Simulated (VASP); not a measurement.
CdO, 2 atoms in the cell. Symmetry: Pm-3m, No. 221, cubic system. The conventional cell has a = 2.559 Å, b = 2.559 Å, c = 2.559 Å, α = 90.00°, β = 90.00°, γ = 90.00°. Cd (site symmetry m-3m) has 8 O at 2.22 Å as nearest neighbours. O (site symmetry m-3m) has 8 Cd at 2.22 Å as nearest neighbours. The cell was built by a generator and needn't be a form met in nature.

| Quantity | Value |
| --- | --- |
| Program | VASP 6.6.1 |
| Task | relaxation of cell and atoms |
| Functional | PBE |
| Potentials or basis | VASP PAW PBE potentials, release 64 (Cd, O) |
| Cutoff | 520 eV |
| k mesh | 20 × 20 × 20 |
| Occupations | gaussian, width 0.1 eV |
| Spin | no spin polarisation |
| Target pressure | 150 GPa |
| Further INCAR settings | ALGO = Fast; EDIFF = 1e-07; IBRION = 2; EDIFFG = -0.002; NSW = 80; ISIF = 3 |
| Target pressure | 150 GPa |

Potentials or basis: VASP PAW PBE potentials, release 64 (Cd, O).

Run with:

```sh
$ cat potpaw_PBE.64/Cd/POTCAR potpaw_PBE.64/O/POTCAR > POTCAR
$ mpirun -np 1 vasp_std > vasp.out
```

Hardware: 1 thread of Intel(R) Xeon(R) Platinum 8259CL CPU @ 2.50GHz (Skylake/Cascade Lake) (shared host).

Q: How long does it take, and how much memory?

A: It took 78 s on 1 thread of Intel(R) Xeon(R) Platinum 8259CL CPU @ 2.50GHz (Skylake/Cascade Lake) (shared host), peak memory 0.18 GiB. Counts: scf iterations 25, k points 286, ion steps 3.
